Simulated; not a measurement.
SnPb2Se3 and its competing phases

Theory: DFT PBE, scalar-relativistic, plane waves, PAW. All cells share a 420 eV cutoff and Γ-centred k meshes spaced at most about 0.3 Å⁻¹ (about 0.25 or finer for metals, 2π included). No spin polarisation.

The zero of energy is the elements' standard structures at the same level; no fitted shifts are applied. The references include grey tin.

All energies are static (0 K, no zero-point motion). For metals, differences of a few meV/atom aren't resolved. No dispersion correction is applied, so the spacing and binding between layers, chains or molecules are poorly described (SnSe Pnma). Spin–orbit coupling, which can matter for Pb, is left out. The reference form of Se is held partly by dispersion forces, which this level lacks.

The competitors are the elements and 6 reference phases of this chemical system (from databases or known types: PbSe, Sn3Pb, SnPb, SnPb3, SnSe, SnSe2), relaxed at the same level; other known phases may be missing.

The candidate was reached from: Sn and Pb ordered on rock salt sites.

```cif
data_structure
_symmetry_space_group_name_H-M 'P 1'
_symmetry_Int_Tables_number 1
_cell_length_a 9.7534
_cell_length_b 9.7534
_cell_length_c 9.7534
_cell_angle_alpha 154.154
_cell_angle_beta 154.154
_cell_angle_gamma 36.876
_cell_volume 176.10
loop_
_atom_site_label
_atom_site_type_symbol
_atom_site_fract_x
_atom_site_fract_y
_atom_site_fract_z
_atom_site_occupancy
Sn1 Sn 0.50000 0.50000 0.00000 1
Pb1 Pb 0.83360 0.83360 0.00000 1
Pb2 Pb 0.16640 0.16640 0.00000 1
Se1 Se 0.00000 0.00000 0.00000 1
Se2 Se 0.66385 0.66385 0.00000 1
Se3 Se 0.33615 0.33615 0.00000 1
```

Problem. Where does it stand against these competitors?

Solution. Too close to call. Its formation energy is -0.517 eV/atom. The lowest competing mixture at this composition is this:

```tsv
phase	space group	source	share of atoms	ΔE_f (eV/atom)
PbSe	Fm-3m (No. 225)	Materials Project	0.6667	-0.565
SnSe	Pnma (No. 62)	Materials Project	0.3333	-0.438
```

The mixture lies at -0.523 eV/atom, and the candidate lies level with it within the noise. The candidate matches no cell in the subsets of the Crystallography Open Database and the Materials Project at hand.
